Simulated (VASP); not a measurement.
# CaO in VASP: work function with PBEsol

Aim: the work function of CaO with PBEsol.

Program: VASP 6.6.1. These are calculated values, not measurements. Logs are shortened: lines on timing, memory, paths and dates and some standing lists are left out, and cuts for length are marked.

### Step 1. Starting point

The cell holds a slab with vacuum, 12 atoms: a = 3.376 Å, b = 3.376 Å, c = 25.937 Å, α = 90.00°, β = 90.00°, γ = 90.00°.

The cell was built by a generator and needn't be a form met in nature.

### Step 2. Work function, PBEsol

File INCAR:

```
PREC = Accurate ; ENCUT = 520
EDIFF = 1E-7 ; ISMEAR = 0
SIGMA = 0.03 ; LREAL = F
LASPH = T ; NELM = 80
ALGO = Normal ; ISIF = 2
LWAVE = F ; LCHARG = T
LDIPOL = T ; IDIPOL = 3
DIPOL = 0.5 0.5 0.500 ; GGA = PS
LVHAR = T ; LVACPOTAV = T
KPAR = 4
```

File KPOINTS:

```
Automatic mesh
0
Gamma
  8 8 1
```

File POSCAR:

```
CaO                                     
1.0
    3.3763500100      0.0000000000      0.0000000000
    0.0000000000      3.3763500100      0.0000000000
    0.0000000000      0.0000000000     25.9372000000
  Ca              O             
     6     6
Direct
     0.0000000000000000    0.0000000000000000    0.2708367899940973
     0.5000000000000000    0.5000000000000000    0.3616541840214992
     0.0000000000000000    0.0000000000000000    0.4538860484039392
     0.5000000000000000    0.5000000000000000    0.5461139515960608
     0.0000000000000000    0.0000000000000000    0.6383458159785005
     0.5000000000000000    0.5000000000000000    0.7291632100059027
     0.5000000000000000    0.5000000000000000    0.2716138606392433
     0.0000000000000000    0.0000000000000000    0.3612251361993759
     0.5000000000000000    0.5000000000000000    0.4541030694800595
     0.0000000000000000    0.0000000000000000    0.5458969305199404
     0.5000000000000000    0.5000000000000000    0.6387748638006242
     0.0000000000000000    0.0000000000000000    0.7283861393607569
```

Potentials or basis: VASP PAW PBE potentials, release 64 (Ca_sv, O).

On the command line:

```
cat potpaw_PBE.64/Ca_sv/POTCAR potpaw_PBE.64/O/POTCAR > POTCAR
mpirun -np 4 vasp_std > vasp.out
```

OUTCAR:

```text
PREC = Accurate
   ENCUT = 520
   EDIFF = 1E-7
   ISMEAR = 0
   LREAL = F
   LASPH = T
   NELM = 80
   ISIF = 2
   GGA = PS

 ion  position               nearest neighbor table
   1  0.000  0.000  0.271-   8 2.34   7 2.39   7 2.39   7 2.39   7 2.39
   2  0.500  0.500  0.362-   7 2.34   8 2.39   8 2.39   8 2.39   8 2.39   9 2.40
   3  0.000  0.000  0.454-  10 2.39   9 2.39   9 2.39   9 2.39   9 2.39   8 2.40
   4  0.500  0.500  0.546-   9 2.39  10 2.39  10 2.39  10 2.39  10 2.39  11 2.40
   5  0.000  0.000  0.638-  12 2.34  11 2.39  11 2.39  11 2.39  11 2.39  10 2.40
   6  0.500  0.500  0.729-  11 2.34  12 2.39  12 2.39  12 2.39  12 2.39
   7  0.500  0.500  0.272-   2 2.34   1 2.39   1 2.39   1 2.39   1 2.39
   8  0.000  0.000  0.361-   1 2.34   2 2.39   2 2.39   2 2.39   2 2.39   3 2.40
   9  0.500  0.500  0.454-   4 2.39   3 2.39   3 2.39   3 2.39   3 2.39   2 2.40
  10  0.000  0.000  0.546-   3 2.39   4 2.39   4 2.39   4 2.39   4 2.39   5 2.40
  11  0.500  0.500  0.639-   6 2.34   5 2.39   5 2.39   5 2.39   5 2.39   4 2.40
  12  0.000  0.000  0.728-   5 2.34   6 2.39   6 2.39   6 2.39   6 2.39

  LATTYP: Found a simple tetragonal cell.
 ALAT       =     3.3763500100
 C/A-ratio  =     7.6820234641

  Lattice vectors:

 A1 = (   3.3763500100,   0.0000000000,   0.0000000000)
 A2 = (   0.0000000000,   3.3763500100,   0.0000000000)
 A3 = (   0.0000000000,   0.0000000000,  25.9372000000)

Analysis of symmetry for initial positions (statically):
=====================================================================
 Subroutine PRICEL returns:
 Original cell was already a primitive cell.

 Routine SETGRP: Setting up the symmetry group for a
 simple tetragonal supercell.

 Subroutine GETGRP returns: Found 16 space group operations
 (whereof  8 operations were pure point group operations)
 out of a pool of 16 trial point group operations.

The static configuration has the point symmetry C_4v.
 The point group associated with its full space group is D_4h.

Analysis of symmetry for dynamics (positions and initial velocities):
=====================================================================
 Subroutine PRICEL returns:
 Original cell was already a primitive cell.

 Routine SETGRP: Setting up the symmetry group for a
 simple tetragonal supercell.

 Subroutine GETGRP returns: Found 16 space group operations
 (whereof  8 operations were pure point group operations)
 out of a pool of 16 trial point group operations.

The dynamic configuration has the point symmetry C_4v.
 The point group associated with its full space group is D_4h.

 Subroutine INISYM returns: Found 16 space group operations
 (whereof  8 operations are pure point group operations),
 and found     1 'primitive' translations

----------------------------------------------------------------------------------------

                                     Primitive cell

  volume of cell :     295.6773

  direct lattice vectors                    reciprocal lattice vectors
     3.376350010  0.000000000  0.000000000     0.296177824  0.000000000  0.000000000
     0.000000000  3.376350010  0.000000000     0.000000000  0.296177824  0.000000000
     0.000000000  0.000000000 25.937200000     0.000000000  0.000000000  0.038554663

  length of vectors
     3.376350010  3.376350010 25.937200000     0.296177824  0.296177824  0.038554663

  position of ions in fractional coordinates (direct lattice)
     0.000000000  0.000000000  0.270836790
     0.500000000  0.500000000  0.361654184
     0.000000000  0.000000000  0.453886048
     0.500000000  0.500000000  0.546113952
     0.000000000  0.000000000  0.638345816
     0.500000000  0.500000000  0.729163210
     0.500000000  0.500000000  0.271613861
     0.000000000  0.000000000  0.361225136
     0.500000000  0.500000000  0.454103069
     0.000000000  0.000000000  0.545896931
     0.500000000  0.500000000  0.638774864
     0.000000000  0.000000000  0.728386139

  ion indices of the primitive-cell ions
   primitive index   ion index
                 1           1
                 2           2
                 3           3
                 4           4
                 5           5
                 6           6
                 7           7
                 8           8
                 9           9
                10          10
                11          11
                12          12

----------------------------------------------------------------------------------------

 KPOINTS: Automatic mesh

Automatic generation of k-mesh.
 Grid dimensions read from file:
 generate k-points for:    8    8    1

 Generating k-lattice:

  Cartesian coordinates                     Fractional coordinates (reciprocal lattice)
     0.037022228  0.000000000  0.000000000     0.125000000  0.000000000  0.000000000
     0.000000000  0.037022228  0.000000000     0.000000000  0.125000000  0.000000000
     0.000000000  0.000000000  0.038554663     0.000000000  0.000000000  1.000000000

  Length of vectors
     0.037022228  0.037022228  0.038554663

  Shift w.r.t. Gamma in fractional coordinates (k-lattice)
     0.000000000  0.000000000  0.000000000

 Subroutine IBZKPT returns following result:
 ===========================================

 Found     15 irreducible k-points:

 Following reciprocal coordinates:
            Coordinates               Weight
  0.000000  0.000000  0.000000      1.000000
  0.125000  0.000000  0.000000      4.000000
  0.250000  0.000000  0.000000      4.000000
  0.375000  0.000000  0.000000      4.000000
  0.500000  0.000000  0.000000      2.000000
  0.125000  0.125000  0.000000      4.000000
  0.250000  0.125000  0.000000      8.000000
  0.375000  0.125000  0.000000      8.000000
  0.500000  0.125000  0.000000      4.000000
  0.250000  0.250000  0.000000      4.000000
  0.375000  0.250000  0.000000      8.000000
  0.500000  0.250000  0.000000      4.000000
  0.375000  0.375000  0.000000      4.000000
  0.500000  0.375000  0.000000      4.000000
  0.500000  0.500000  0.000000      1.000000
   k-points           NKPTS =     15   k-points in BZ     NKDIM =     15   number of bands    NBANDS=     57
   number of dos      NEDOS =    301   number of ions     NIONS =     12
   total plane-waves  NPLWV = 153664
   dimension x,y,z NGX =    28 NGY =   28 NGZ =  196
   dimension x,y,z NGXF=    56 NGYF=   56 NGZF=  392
   ions per type =               6   6
   NGX,Y,Z   is equivalent  to a cutoff of  13.79, 13.79, 12.56 a.u.
   NGXF,Y,Z  is equivalent  to a cutoff of  27.57, 27.57, 25.13 a.u.
 SYSTEM =  unknown system
   PREC   = accura    normal or accurate (medium, high low for compatibility)
   ISTART =      0    job   : 0-new  1-cont  2-samecut
   ICHARG =      2    charge: 1-file 2-atom 10-const
   ISPIN  =      1    spin polarized calculation?
   LNONCOLLINEAR =      F non collinear calculations
   LSORBIT =      F    spin-orbit coupling
   LASPH  =      T    aspherical Exc in radial PAW
   ENCUT  =  520.0 eV  38.22 Ry    6.18 a.u.   6.28  6.28 48.23*2*pi/ulx,y,z
   NELM   =     80;   NELMIN=  2; NELMDL= -5     # of ELM steps
   EDIFF  = 0.1E-06   stopping-criterion for ELM
   LREAL  =      F    real-space projection
   EDIFFG = 0.1E-05   stopping-criterion for IOM
   NSW    =      0    number of steps for IOM
   IBRION =     -1    ionic relax: 0-MD 1-quasi-New 2-CG
   NFREE  =      0    steps in history (QN), initial steepest desc. (CG)
   ISIF   =      2    stress and relaxation
   ISYM   =      2    0-nonsym 1-usesym 2-fastsym
   POTIM  = 0.5000    time-step for ionic-motion
   TEBEG  =    0.0;   TEEND  =   0.0 temperature during run
   PSTRESS=    0.0 pullay stress
   NELECT =      96.0000    total number of electrons
   NUPDOWN=      -1.0000    fix difference up-down
   EMIN   =  10.00;   EMAX   =-10.00  energy-range for DOS
   EFERMI =   0.00;   METHOD = LEGACY
   ISMEAR =     0;   SIGMA  =   0.03  broadening in eV -4-tet -1-fermi 0-gaus
   EFERMI_NEDOS =   21; number of points for ismear=-14 and -15
   IALGO  =     38    algorithm
   IMIX   =      4    mixing-type and parameters
     AMIX     =   0.40;   BMIX     =  1.00
     AMIX_MAG =   1.60;   BMIX_MAG =  1.00
  volume/ion in A,a.u.               =      24.64       166.28
  Fermi-wavevector in a.u.,A,eV,Ry     =   1.125190  2.126301 17.225694  1.266053
  Thomas-Fermi vector in A             =   2.261866
   LORBIT       =      0    0 simple, 1 ext, 2 COOP (PROOUT), +10 PAW based schemes
   GGA     = PS    functional components
   LHFCALC =     F    Hartree Fock is set to
   AEXX    =    0.0000 exact exchange contribution
   IVDW    =     0    specifies the selected vdW correction
   LEPSILON=     F    determine dielectric tensor
   LRPA    =     F    only Hartree local field effects (RPA)
 non-spin polarized calculation
 Gauss-broadening in eV      SIGMA  =   0.03
  energy-cutoff  :      520.00
  volume of cell :      295.68
 maximum number of plane-waves:      7992
 NGX is ok and might be reduce to    28
   NGX = 13   NGY = 13   NGZ = 97

 number of electron      95.9999990 magnetization

 dipolmoment           0.000000      0.000000     -0.000000 electrons x Angstroem

 Free energy of the ion-electron system (eV)
  ---------------------------------------------------
  ext. energy  EPLUGINS =         0.00000000
  ---------------------------------------------------
  free energy    TOTEN  =       -79.44065344 eV

  energy without entropy =      -79.44065344  energy(sigma->0) =      -79.44065344

 E-fermi :  -0.2766     XC(G=0):  -6.4907

 val. band max:       -0.4945362083   @ k =   0.0000   0.0000   0.0000
 cond. band min:       2.5867424634   @ k =   0.0000   0.0000   0.0000
 fundamental gap:      3.0812786717
 Fermi energy:        -0.2766058520

 k-point     1 :       0.0000    0.0000    0.0000
  band No.  band energies     occupation
      1     -38.2543      2.00000
      2     -38.2543      2.00000
      3     -37.9315      2.00000
      4     -37.8614      2.00000
      5     -37.7424      2.00000
      6     -37.7377      2.00000
[... 49 lines left out ...]
     56       4.5938      0.00000
     57       4.8178      0.00000

 k-point     2 :       0.1250    0.0000    0.0000
  band No.  band energies     occupation
      1     -38.2483      2.00000
      2     -38.2483      2.00000
      3     -37.9219      2.00000
      4     -37.8565      2.00000
      5     -37.7379      2.00000
      6     -37.7341      2.00000
[... 49 lines left out ...]
     56       5.0046      0.00000
     57       5.1052      0.00000

 k-point     3 :       0.2500    0.0000    0.0000
  band No.  band energies     occupation
      1     -38.2337      2.00000
      2     -38.2337      2.00000
      3     -37.8973      2.00000
      4     -37.8458      2.00000
      5     -37.7272      2.00000
      6     -37.7255      2.00000
[... 654 lines left out ...]
      1     -38.1840      2.00000
      2     -38.1840      2.00000
      3     -37.8158      2.00000
      4     -37.8158      2.00000
      5     -37.6821      2.00000
      6     -37.6821      2.00000
[... 49 lines left out ...]
     56       5.9906      0.00000
     57       6.5971      0.00000

 k-point    15 :       0.5000    0.5000    0.0000
  band No.  band energies     occupation
      1     -38.1790      2.00000
      2     -38.1790      2.00000
      3     -37.8105      2.00000
      4     -37.8105      2.00000
      5     -37.6768      2.00000
      6     -37.6768      2.00000
[... 49 lines left out ...]
     56       5.9506      0.00000
     57       6.8789      0.00000

------------------------ aborting loop because EDIFF is reached ----------------------------------------

  FORCE on cell =-STRESS in cart. coord.  units (eV):
  Direction    XX          YY          ZZ          XY          YZ          ZX
  --------------------------------------------------------------------------------------
  -------------------------------------------------------------------------------------
  Total       -2.7947068     -2.7947068     -0.2627837      0.0000000     -0.0000000      0.0000000
  in kB      -15.1435890    -15.1435890     -1.4239375      0.0000000     -0.0000000      0.0000000
  external PRESSURE =     -10.5703718 kB  Pullay stress =       0.0000000 kB

 VOLUME and BASIS-vectors are now :
 -----------------------------------------------------------------------------
  energy-cutoff  :      520.00
  volume of cell :      295.68
      direct lattice vectors                 reciprocal lattice vectors
     3.376350010  0.000000000  0.000000000     0.296177824  0.000000000  0.000000000
     0.000000000  3.376350010  0.000000000     0.000000000  0.296177824  0.000000000
     0.000000000  0.000000000 25.937200000     0.000000000  0.000000000  0.038554663

 POSITION                                       TOTAL-FORCE (eV/Angst)
 -----------------------------------------------------------------------------------
      0.00000      0.00000      7.02475         0.000000     -0.000000      0.000929
      1.68818      1.68818      9.38030        -0.000000      0.000000      0.003825
      0.00000      0.00000     11.77253         0.000000     -0.000000      0.001333
      1.68818      1.68818     14.16467        -0.000000      0.000000     -0.001333
      0.00000      0.00000     16.55690         0.000000      0.000000     -0.003825
      1.68818      1.68818     18.91245         0.000000      0.000000     -0.000929
      1.68818      1.68818      7.04490        -0.000000      0.000000      0.002056
      0.00000      0.00000      9.36917         0.000000      0.000000      0.003500
      1.68818      1.68818     11.77816         0.000000      0.000000     -0.007873
      0.00000      0.00000     14.15904         0.000000      0.000000      0.007873
      1.68818      1.68818     16.56803         0.000000     -0.000000     -0.003500
      0.00000      0.00000     18.89230         0.000000      0.000000     -0.002056
 -----------------------------------------------------------------------------------
    total drift:                                0.000000      0.000000      0.000000

  FREE ENERGIE OF THE ION-ELECTRON SYSTEM (eV)
  ---------------------------------------------------
  free  energy   TOTEN  =       -79.4406534401 eV

  energy  without entropy=      -79.4406534401  energy(sigma->0) =      -79.44065344

 vacuum level on the upper side and lower side of the slab         3.614         3.614
```

Wall time 3.5 min (4 MPI ranks of Intel Xeon Platinum 8259CL at 2.50GHz (Skylake/Cascade Lake), shared host); peak memory 0.51 GiB.

What came out:

```yaml
Free_energy: -79.4407 eV
Largest_force: 0.008 eV/Å
Band_gap_on_the_k_mesh: 3.08 eV, direct
Ionisation_potential_of_the_upper_face: 4.11 eV
```

Forces in eV/Å, atoms in the order of the input:
```
Ca   0.000  0.000  0.001
Ca   0.000  0.000  0.004
Ca   0.000  0.000  0.001
Ca   0.000  0.000 -0.001
Ca   0.000  0.000 -0.004
Ca   0.000  0.000 -0.001
O    0.000  0.000  0.002
O    0.000  0.000  0.004
O    0.000  0.000 -0.008
O    0.000  0.000  0.008
O    0.000  0.000 -0.004
O    0.000  0.000 -0.002
```

Caveat: the PAW data sets were made with another functional, which shifts forces and pressure a little. Expect the measured gap to be larger: semilocal functionals such as PBEsol lack the derivative discontinuity.
